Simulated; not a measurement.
**C started on a Cd site in zincblende CdTe, 64 atoms, charge +2**

All numbers come from an electronic-structure code (PAW, plane waves, no spin–orbit coupling) at the single k point (¼, ¼, ¼) without its symmetry partners. The atoms were relaxed with PBEsol in a fixed cell; other functionals are single points on those atoms unless said otherwise. The valence top and gap of the host come from its small cell on a dense mesh, with the band extrema sought between the mesh points, lined up by the mean potential, PBEsol gap 0.65 eV, HSE06 gap 1.62 eV. The charge correction uses an assumed dielectric constant of 10.2.

Relaxed structure:

```
Cd C Te
1.0
    12.97855    0.00000    0.00000
     0.00000   12.97855    0.00000
     0.00000    0.00000   12.97855
Cd C Te
31 1 32
Direct
  0.99961 0.99980 0.00000
  0.00108 0.00105 0.49986
  0.00057 0.49987 0.00049
  0.00124 0.50058 0.49757
  0.50006 0.00053 0.00086
  0.49971 0.00077 0.50129
  0.49971 0.49886 0.00006
  0.24921 0.24798 0.99851
  0.25519 0.25611 0.49553
  0.24937 0.75094 0.00255
  0.25387 0.74520 0.50694
  0.75128 0.24903 0.00195
  0.74707 0.25599 0.50668
  0.75041 0.75157 0.99763
  0.74553 0.74551 0.49429
  0.24915 0.99761 0.24981
  0.24879 0.00182 0.75204
  0.25671 0.49413 0.25417
  0.25453 0.50663 0.74644
  0.75148 0.00234 0.25002
  0.75176 0.99838 0.75108
  0.74493 0.50704 0.25315
  0.74555 0.49523 0.74477
  0.99849 0.24890 0.24835
  0.00229 0.25015 0.75111
  0.00196 0.75142 0.24847
  0.99764 0.75122 0.75111
  0.49518 0.25399 0.25680
  0.50714 0.25409 0.74589
  0.50679 0.74621 0.25538
  0.49447 0.74542 0.74500
  0.49939 0.49961 0.49930
  0.12484 0.12377 0.12484
  0.12967 0.12956 0.62305
  0.12952 0.62206 0.12966
  0.12238 0.62409 0.62535
  0.62284 0.12936 0.12954
  0.62604 0.12350 0.62428
  0.62358 0.62546 0.12225
  0.60047 0.60096 0.60012
  0.37593 0.37289 0.12319
  0.39938 0.39919 0.60149
  0.37745 0.87059 0.12928
  0.37446 0.87670 0.62507
  0.87050 0.37723 0.12911
  0.87803 0.37679 0.62477
  0.87408 0.87482 0.12491
  0.87108 0.87106 0.62199
  0.37399 0.12293 0.37578
  0.37774 0.12874 0.87043
  0.39863 0.60091 0.39896
  0.37566 0.62515 0.87699
  0.87099 0.12956 0.37749
  0.87528 0.12538 0.87453
  0.87618 0.62508 0.37425
  0.87073 0.62241 0.87129
  0.12386 0.37451 0.37369
  0.12971 0.37702 0.87133
  0.12867 0.87002 0.37755
  0.12478 0.87418 0.87515
  0.60120 0.39928 0.39890
  0.62580 0.37543 0.87639
  0.62474 0.87743 0.37593
  0.62218 0.87148 0.87020
```

Chemical potentials μ are those of reference phases of the elements at zero temperature by the same functional (the usual solids, diamond for C, grey Sn, and the molecules H2, N2, O2, F2, Cl2, Br2 and S8).

| functional | E(defect) − E(host) − Σ nμ + q·E_VBM (eV) | monopole (eV) | alignment (eV) | formation energy at E_F = VBM (eV) | moment (μB) | wall time, shared host |
| --- | --- | --- | --- | --- | --- | --- |
| PBEsol | 5.18 | 0.62 | -0.21 | 5.59 | 0 (no spin) | 9.1 s on NVIDIA GB200 (relaxation) |

Problem. Estimate the formation energy and moment that HSE06 gives on these atoms.

Solution. 5.29 eV at E_F = VBM (4.86 eV before the monopole term 0.62 eV and the alignment -0.19 eV), moment 0 (no spin).

Problem. How does the monopole term follow by hand for this cubic cell?

Solution. q²·α·e²/(4πε₀)/(2εL) with the Madelung constant α = 2.837 and e²/4πε₀ = 14.40 eV·Å: 4 × 2.837 × 14.40 / (2 × 10.2 × 12.979) = 0.62 eV.

HSE06 one-electron levels near the gap (the ten most localised at most), from the host's valence top, not corrected for the charge's images:

| level (eV) | spin | filling | atoms sharing it | element of the atom with most weight |
| --- | --- | --- | --- | --- |
| -0.20 | both | 2.00 | 44.1 | spread |
| -0.20 | both | 2.00 | 44.1 | spread |
| 1.04 | both | 0.00 | 11.4 | C |

All elements are taken at their own reference at once; growth conditions shift these energies, within the limits that competing phases set.

One k point and a cell of this size can leave errors of several tenths of an eV in such numbers.
